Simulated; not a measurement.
## Polymorphs of LiSb7

Method: DFT PBE, scalar-relativistic, plane waves, PAW. Settings: cutoff 420 eV, Γ-centred meshes spaced at most about 0.3 Å⁻¹, and about 0.25 Å⁻¹ or finer for metals (2π included), Gaussian smearing. No spin polarisation.

Formation energies are uncorrected and refer to the elements' standard structures at the same level.

These are static total energies at zero pressure. The comparison covers the computed candidates alone. These runs have no spin–orbit coupling, which can matter for Sb.

Invented guesses were relaxed alike, and ends that match in structure were merged. ΔE counts from the first row. Coordination counts Sb atoms around Li (those within 1.25 times the shortest such distance or 1.15 times the sum of covalent radii; the shortest distance is added where it is long for a bond). The ends were matched against large subsets of the Crystallography Open Database and the Materials Project, so a missing match doesn't prove that a structure is unreported.

| # | reached from | type and space group | atoms | Å³/atom | coordination | ΔE (meV/atom) | gap on mesh (eV) | in databases |
| --- | --- | --- | --- | --- | --- | --- | --- | --- |
| 1 | random cell | P-62m (No. 189) | 8 | 27.8 | Li 8 | 0 | 0.00 | no match |
| 2 | Mg7Zn type (P-6m2) | P-6m2 (No. 187) | 8 | 27.2 | Li 12 from 3.3 Å | 58 | 0.00 | no match |
| 3 | CePd7 type (Fm-3m) | Fm-3m (No. 225) | 8 | 26.7 | Li 12 from 3.4 Å | 85 | 0.00 | no match |
| 4 | random cell | I4/mmm (No. 139) | 8 | 44.4 | Li 2 | 540 | 0.00 | no match |

The lowest: Space group P-62m (No. 189), hexagonal, a = 6.413 Å, c = 6.245 Å. Li is surrounded by 8 Sb at 3.12–3.22 Å and 6 Sb at 3.95 Å; around Sb on a site of symmetry m lie 7 Sb at 3.07–3.28 Å, 1 Li at 3.22 Å, 1 Sb at 3.93 Å and 1 Li at 3.95 Å; around Sb on a site of symmetry -62m lie 2 Li at 3.12 Å, 6 Sb at 3.19 Å and 6 Sb at 3.93 Å. Its energy over the elements is +0.06 eV/atom. The separate elements lie lower, so it is unstable against them. An observed structure of this formula, if there is one, may be missing.

```yaml
crystal:
  lattice:
    - [6.41270, 0.00000, 0.00000]
    - [-3.20635, 5.55356, 0.00000]
    - [0.00000, 0.00000, 6.24456]
  atoms:
    - { symbol: Li, position: [0.00000, 0.00000, 0.50000] }
    - { symbol: Sb, position: [0.43641, 0.00000, 0.75441] }
    - { symbol: Sb, position: [0.00000, 0.43641, 0.75441] }
    - { symbol: Sb, position: [0.56359, 0.56359, 0.75441] }
    - { symbol: Sb, position: [0.43641, 0.00000, 0.24559] }
    - { symbol: Sb, position: [0.00000, 0.43641, 0.24559] }
    - { symbol: Sb, position: [0.56359, 0.56359, 0.24559] }
    - { symbol: Sb, position: [0.00000, 0.00000, 0.00000] }
```

The second: Space group P-6m2 (No. 187), hexagonal, a = 6.671 Å, c = 5.643 Å. Li has 12 Sb at 3.32–3.34 Å; around Sb on a site of symmetry mm2 lie 2 Sb at 3.09 Å, 2 Li at 3.34 Å and 8 Sb at 3.34–3.58 Å; Sb on a second site of symmetry mm2 has 2 Sb at 3.04 Å, 2 Li at 3.32 Å and 8 Sb at 3.34–3.63 Å; Sb on a site of symmetry -6m2 has 12 Sb at 3.34 Å. Counting Sb atoms around Li, the first has Li 8 and the second has Li 12 from 3.3 Å. The second holds Sb–Sb units of three or more atoms (shortest 3.04 Å); in the first the shortest Sb–Sb distance is 3.07 Å, near bonding range too. Cells relaxed within their symmetry can be saddle points.

```
Li Sb
1.0
     6.67087    0.00000    0.00000
    -3.33544    5.77714    0.00000
     0.00000    0.00000    5.64259
Li Sb
1 7
Direct
  0.00000 0.00000 0.50000
  0.97574 0.48787 0.50000
  0.51213 0.48787 0.50000
  0.51213 0.02426 0.50000
  0.15170 0.30341 0.00000
  0.15170 0.84830 0.00000
  0.69659 0.84830 0.00000
  0.66667 0.33333 0.00000
```

Some structure types and database cells were kept out of the candidates from the start, so a known form may be missing.
